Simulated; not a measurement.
What strain does to CdSiN2 (ordering on wurtzite)

CdSiN2, ordered on the wurtzite lattice (P3m1) with 4 atoms a cell, relaxed with r2SCAN in a plane-wave code. The symmetry is P3m1 (No. 156, trigonal); conventional cell a = 3.117 Å, c = 5.745 Å, 12.09 Å³ an atom. Cd has 4 N at 2.15–2.29 Å; Si has 4 N at 1.62–1.91 Å; N has 3 Si at 1.91 Å and 1 Cd at 2.29 Å; N has 1 Si at 1.62 Å and 3 Cd at 2.15 Å.

The axes x, y and z are those of this cell:
```xyz
4
Lattice="3.1173 0.0000 0.0000 -1.5587 2.6997 0.0000 0.0000 0.0000 5.7446" Properties=species:S:1:pos:R:3 pbc="T T T"
Cd    0.0000    1.7998    0.0616
Si    1.5587    0.8999    3.0079
N     0.0000    1.7998    2.3549
N     1.5587    0.8999    4.6286
```

Unstrained: The HSE06 gap is direct at Γ: 0.640 eV. Meshes: HSE06 6×6×4. Strains are changes of length per length. After each strain the atoms were relaxed again with r2SCAN within the symmetry that the strain leaves, so tilts or polar shifts that break it weren't tested; points keep the names that they have in the unstrained zone. Spin-unpolarised throughout. Whether this structure exists isn't addressed.

Changes of the least gap in eV (an overlap counts as a negative gap):
```csv
strain,volume change (%),space group,HSE06
isotropic -4.87 % on every length,-13.9,P3m1,+0.685
uniaxial -3.13 % along z,-3.1,P3m1,+0.288
```

Isotropic -4.87 % on every length. HSE06: the gap goes from 0.640 to 1.325 eV (+0.685 eV). For HSE06, dE_g/d ln V = -4.6 eV over this step.

Uniaxial -3.13 % along z, other directions held. HSE06: the gap goes from 0.640 to 0.928 eV (+0.288 eV).

The runs are scalar-relativistic, without spin-orbit coupling.

The meshes of the hybrids are coarse, so their gaps aren't converged to the digits shown.

Timing: 3 timed runs behind this (HSE06 single point; inputs of 4 atoms) took 42 to 44 s of wall time each, on 2 to 4 threads (processor not recorded). The program was a development build.
